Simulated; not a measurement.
**EuF2 (MoSi2-type structure): what the numbers say**

Computed with an electronic-structure code (plane waves, PAW, 420 eV cutoff): PBE, scalar-relativistic, collinear spin, 14×14×14 k-mesh, Gaussian smearing of 0.05 eV; PAW files: the program's generated set soft_2.

This is a trial structure; measured cells of the compound in the Crystallography Open Database are in space group Fm-3m.

The relaxed structure (symmetry read at 0.01 Å). Symmetry: I4/mmm, No. 139, tetragonal system. Conventional cell: a = 3.396 Å, b = 3.396 Å, c = 7.457 Å, α = 90.00°, β = 90.00°, γ = 90.00°. Around Eu (site symmetry 4/mmm) lie 10 F at 2.54 to 2.68 Å. Around F (site symmetry 4mm) lie 1 F at 2.37 Å and 5 Eu at 2.54 to 2.68 Å. (Shells end 15 % past the nearest neighbour.)

Should it be a metal or an insulator?

Formal charges Eu²⁺, F⁻ leave Eu²⁺ with an open 4f⁷ shell. Exchange should fill one spin channel of a half-filled shell and leave an insulator, so a metal points to the functional or the structure. The run still finds no gap: within 0.1 eV of the Fermi level the projected states are 97 % Eu 4f.

What moment should the f shell carry?

Hund's first rule gives Eu²⁺ with 7 f electrons 7 unpaired spins, a spin moment of 7 μB; the run has 6.72 μB on Eu (atomic spheres) and 6.93 f electrons on orthogonalised orbitals. The moment is close to the ion's, so in this run the shell is localised and nearly fully polarised.

How ionic is it?

Bader charges against formal ones: Eu +1.64 (+2), F −0.82 (−1). The cations give up 82 % of the formal charge; Bader charges stay under formal ones because the anions' density reaches into the cations' basins, though a share this high marks a strongly ionic bond.

How stiff is it, in energy terms?

B0·V0 = 70.9 GPa × 14.33 Å³ = 6.34 eV/atom sets the scale: near the minimum ΔE ≈ ½ B0 V0 x², with x = V/V0 − 1, and a pressure of 0.7 GPa squeezes the volume by about 1 %. At the ends of the curve: x = −5.5 % predicts 9.7 meV/atom and the run gives 10.9; x = +10.0 % predicts 31.5 meV/atom and the run gives 25.8. The lopsidedness is anharmonic: atoms resist being pushed together more than being pulled apart.

All results together:

```
Volume                                                : 14.33 Å³/atom
Band gap                                              : zero (metallic)
Density of states at the Fermi level                  : about 0.07 states/(eV·atom) (so small a value isn't resolved on this mesh)
Magnetic state                                        : ferromagnetic
Site spin moments                                     : Eu 6.72 μB
Spin moment of the cell                               : 7.00 μB
Bader charges                                         : Eu 1.64; F -0.82 e
f electrons (orthogonalised atomic orbitals)          : Eu 6.93
Formation energy from the elements (0 K, uncorrected) : -3.48 eV/atom
Bulk modulus (Birch–Murnaghan)                        : 71 GPa
Pressure derivative B0′                               : 5.4
```

Semilocal functionals without a Hubbard U often give a metal, as here, for f-electron compounds that are insulators. These numbers lack spin–orbit coupling. The run wasn't fully tested for a lower electronic state. Site moments are of spin, integrated over atomic spheres.

Time and hardware: 8 of the runs behind this (inputs of 3 atoms) took 53 to 84 s of wall time each (median 74 s), on 2 threads of Arm Neoverse V2. Launch command: `dft run input.yaml --threads 2 --pin off --max-ram 2662MiB --backend cpu --events-out ev --progress --plain --runs-dir out`. The hosts were shared with other jobs. The program was a development build.
